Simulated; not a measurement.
Level of theory: DFT, PBEsol, scalar-relativistic, collinear spin; plane waves to 420 eV with PAW datasets, Γ-centred 10×10×10 mesh, 0.05 eV Gaussian smearing. The datasets are the program's generated set soft_2.

The calculation on XC, where X is one element, gave:

```json
{
 "Space group": "Fm-3m (No. 225)",
 "Conventional cell": "a = 5.036 Å, b = 5.036 Å, c = 5.036 Å, α = 90.00°, β = 90.00°, γ = 90.00°",
 "Volume": "15.96 Å³/atom",
 "Band gap": "zero (metallic)",
 "Density of states at the Fermi level": "0.88 states/(eV·atom)",
 "Magnetic state": "non-magnetic (the starting moments died out)",
 "Site spin moments": "none",
 "f electrons (orthogonalised atomic orbitals)": "X 1.45",
 "Formation energy from the elements (0 K, uncorrected)": "-0.45 eV/atom"
}
```

Sites: X on 4b, C on 4a.

Task: Which element is X?
A. Ac
B. At
C. Bi
D. Pa

Result: D. X is Pa, so the compound is PaC.

The structure was built from a prototype; whether the compound forms in it isn't claimed.

Scalar-relativistic only: spin–orbit splittings of the heavy atoms' levels are missing. The starting moments died out; a magnetic state reached from other starts isn't excluded.

Run times: 5 of the runs behind this (inputs of 2 atoms) needed 3.5 to 6.3 s of wall time each (median 4 s), on 4 threads (processor not recorded). Launch command: `dft run input.yaml --threads 4 --pin off --max-ram 4096MiB --backend cpu --events-out ev --progress --plain --runs-dir out`. The program was a development build.
